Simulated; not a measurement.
Level of theory: DFT PBE, scalar-relativistic, plane waves, PAW. Settings: cutoff 420 eV, Γ-centred meshes spaced at most about 0.3 Å⁻¹, and about 0.25 Å⁻¹ or finer for metals (2π included), Gaussian smearing. No spin polarisation.

All energies are static (0 K, no zero-point motion).

Two relaxed structures of Ca3Yb:

A.

```yaml
crystal:
  lattice:
    - [3.85202, 0.00000, 0.00000]
    - [-1.92601, 3.33595, 0.00000]
    - [0.00000, 0.00000, 12.73496]
  atoms:
    - { symbol: Ca, position: [0.00000, 0.00000, 0.00000] }
    - { symbol: Ca, position: [0.66667, 0.33333, 0.74687] }
    - { symbol: Ca, position: [0.66667, 0.33333, 0.25313] }
    - { symbol: Yb, position: [0.00000, 0.00000, 0.50000] }
```

B.

```yaml
crystal:
  lattice:
    - [3.85090, 0.00000, 0.00000]
    - [-1.92545, 3.33498, 0.00000]
    - [0.00000, 0.00000, 12.70079]
  atoms:
    - { symbol: Ca, position: [0.33333, 0.66667, 0.24670] }
    - { symbol: Ca, position: [0.33333, 0.66667, 0.75330] }
    - { symbol: Ca, position: [0.00000, 0.00000, 0.50000] }
    - { symbol: Yb, position: [0.66667, 0.33333, 0.00000] }
```

Question: Which would you expect to be lower, and how large is the difference?

Answer: They are level within the accuracy (under 1 meV/atom apart). A has Ca and Yb ordered on hcp sites, space group P-6m2 (No. 187), 40.9 Å³/atom and no gap on its mesh; B has Ca and Yb ordered on dhcp sites, space group P-6m2 (No. 187), 40.8 Å³/atom and no gap. Counting all near atoms (those within 1.25 times the shortest distance at each site), A and B both have Ca 12, Yb 12. Both come from invented guesses.

For metals, differences of a few meV/atom aren't resolved. The 4f shell of Yb is treated without a Hubbard U. Cells relaxed within their symmetry can be saddle points.
